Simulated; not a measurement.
Input

```yaml
crystal:
  lattice:
    - [3.7740584385, 0.0, 0.0]
    - [-1.8870292192, 3.2684304831, 0.0]
    - [0.0, 0.0, 12.2595084845]
  atoms:
    - { symbol: Na, position: [0.0, 0.0, 1.0] }
    - { symbol: Na, position: [0.0, 0.0, 0.5] }
    - { symbol: Na, position: [0.3333333333, 0.6666666667, 0.25] }
    - { symbol: Na, position: [0.6666666667, 0.3333333333, 0.75] }
hamiltonian:
  xc: pbesol
  pseudopotentials:
    kind: paw
    paw:
      Na: "pseudopotentials/Na.paw"
basis:
  ecutwfc: 420
  fft_grid_basis: typed
kpoints:
  mp_grid: { grid: [11, 11, 3], shift: [0, 0, 0] }
magnetization:
  spin_polarized: false
scf:
  occupations: { method: fermi_dirac, width: 0.1 }
  lower_state_search: "off"
output:
  stress: true
  write_density: true
  write_potential: true
  elf: true
  volumetric_format: npy
```

and its output:

```
Warning: the record states the generating functional pbe (its physics header spells it `PBE`), which answers neither for hamiltonian.xc's functional nor for the pbesol family's — results may be inconsistent (PPs are generated against a specific XC)
Engine: dft, aarch64-unknown-linux-gnu
Pseudopotentials: kind: paw
Pseudopotential: Na, paw, valence charge 9, recommended cutoff 420 eV (normal) 
Functional definition: PBEsol
  exchange = pbesol_x
  correlation = pbesol_c
Crystal: 4 atoms, lattice volume = 151.224 Å³
Basis set: ecut = 420 eV, 2993 PW (Γ)
Bands: 22, of which v1, the nominal top of the filled ones, is band 18 counted from 1 (17 counted from 0)
Symmetry: 24 space group operations
Space group: P63/mmc (ITA 194), of the structure as read, at distance tolerance 5.3e-5 Å
k-points: 32 of 363
Non-local potential: Na, projectors of the file, l = 0: 3, l = 1: 2, l = 2: 1
PAW form: soft (Blöchl's): semilocal exchange-correlation on the pseudo side does not see the compensation charge
PAW frozen core: Na, regenerated for the run's functional, and the local potential with it (the file was generated under x = pbe(κ = 0.804, μ = 0.2195149727645171), c = pbe(β = 0.06672455060314922))
PAW one-centre angular grid: Na, 110 points (default); XC on 64 Gauss nodes
Initial density: superposition of atomic densities (neutral atoms: chi_scale 0, normalization atom), corrected by the library's trained network
Initial wavefunctions: pseudopotential atomic-orbital guess
Functional: x = pbesol(κ = 0.804, μ = 0.12345679012345678), c = pbesol(β = 0.046)
SCF iter   1: F=—  HF=-5903.501977 eV  |F-HF|=—  |Δ(HF+E_count)|=         —  Δρ=1.54e-3  dr2=1.67e-3  ethr=1.77e-3  ⟨swp⟩=4.8  Hψ=2822  notcnv=0
SCF iter   2: F=—  HF=-5903.498885 eV  |F-HF|=—  |Δ(HF+E_count)|=   3.09e-3  Δρ=6.24e-4  dr2=3.99e-4  ethr=4.63e-6  ⟨swp⟩=2.6  Hψ=1532  notcnv=0
SCF iter   3: F=—  HF=-5903.498813 eV  |F-HF|=—  |Δ(HF+E_count)|=   7.21e-5  Δρ=1.93e-4  dr2=5.08e-5  ethr=1.11e-6  ⟨swp⟩=2.0  Hψ=1216  notcnv=0
SCF iter   4: F=—  HF=-5903.498861 eV  |F-HF|=—  |Δ(HF+E_count)|=   4.76e-5  Δρ=3.10e-4  dr2=5.80e-5  ethr=1.41e-7  ⟨swp⟩=2.0  Hψ=1282  notcnv=0
SCF iter   5: F=—  HF=-5903.498819 eV  |F-HF|=—  |Δ(HF+E_count)|=   4.21e-5  Δρ=1.55e-4  dr2=1.46e-5  ethr=1.41e-7  ⟨swp⟩=2.0  Hψ=1144  notcnv=0
SCF iter   6: F=—  HF=-5903.498805 eV  |F-HF|=—  |Δ(HF+E_count)|=   1.32e-5  Δρ=2.56e-5  dr2=4.30e-7  ethr=4.06e-8  ⟨swp⟩=2.0  Hψ=1216  notcnv=0
SCF iter   7: F=-5903.498805 eV  HF=-5903.498805 eV  |F-HF|=3.54e-8  |Δ(HF+E_count)|=   3.57e-7  Δρ=6.06e-6  dr2=2.41e-8  ethr=2.78e-10  ⟨swp⟩=7.0  Hψ=4391  notcnv=0
SCF 1 converged in 7 iterations: F = -5903.498805 eV  dr2 = 2.41e-8
SCF converged after 7 iterations
Free energy (F): -5903.498805 eV
Harris-Foulkes:  -5903.498805 eV  (|F-HF|=3.54e-8)
Internal energy: -5903.426944 eV  (E = F + TS)
E sigma→0 (E₀):  -5903.462874 eV
Entropy (-TS):   -0.071861 eV (-17.965 meV/atom)
Fermi energy:    1.646184 eV
--- Per-component energies (eV) ---
  E_band       = -963.659804
  E_kinetic    = 480.506554
  E_local      = -5794.881583  (includes V_loc(G=0)·N_el)
  E_nonlocal   = 463.379496
  E_hartree    = 2119.018452
  E_xc         = -150.411750
  E_vxc        = -194.403939  (∫ρ·V_xc dr)
  E_paw        = -1013.819872  (= ΣΔE_a)
  E_vpaw       = -156.308081  (= ΣTr[D̂ρ^β])
  E_aug_tail   = -0.000086  (compensation charges beyond the density's cutoff)
  E_ewald      = -2007.436928
  E_core_change = 0.218775  (= ΣΔE_core)
  E_smearing   = -0.071861  (= −TS)
  E_closure    = -0.000000  (closes the sum)
  Σ components = -5903.498805   (vs F -5903.498805, Δ=0.00e0)
--- Stress (GPa, compression-positive) ---
       -0.326379      -0.000000      -0.000000
       -0.000000      -0.326379      -0.000000
       -0.000000      -0.000000      -0.125920
  P = ⅓ Tr σ = -0.2596 GPa (-2.596 kbar)
--- Band table (eV; the first three rows and the last of 32) ---
  k-point 0: bands = ["-51.1000", "-51.0992", "-51.0990", "-51.0982", "-23.2013", "-23.1848", "-23.1844", "-23.1728", "-23.1728", "-23.1705", "-23.1705", "-23.1704", "-23.1704", "-23.1681", "-23.1681", "-23.1678", "-1.5983", "-0.5759", "-0.5758", "2.1986", "2.6165", "7.1429"]
  k-point 1: bands = ["-51.0999", "-51.0996", "-51.0987", "-51.0984", "-23.1991", "-23.1930", "-23.1762", "-23.1725", "-23.1725", "-23.1717", "-23.1717", "-23.1701", "-23.1693", "-23.1693", "-23.1684", "-23.1684", "-1.4837", "-1.1415", "0.2061", "1.1930", "3.8173", "5.3894"]
  k-point 2: bands = ["-51.0999", "-51.0991", "-51.0989", "-51.0982", "-23.2004", "-23.1851", "-23.1847", "-23.1747", "-23.1735", "-23.1720", "-23.1718", "-23.1710", "-23.1709", "-23.1700", "-23.1684", "-23.1682", "-1.4784", "-0.4583", "-0.4582", "2.3056", "2.7333", "7.2313"]
  k-point 31: bands = ["-51.0981", "-51.0980", "-51.0978", "-51.0978", "-23.1945", "-23.1942", "-23.1925", "-23.1913", "-23.1879", "-23.1872", "-23.1854", "-23.1833", "-23.1789", "-23.1769", "-23.1759", "-23.1749", "2.7160", "2.7781", "3.0577", "3.1196", "3.9241", "4.0648"]
```

The PBEsol equation of state behind this (4 atoms in its input) needed 3.4 s of wall time on 2 threads (processor not recorded). The program was a development build.
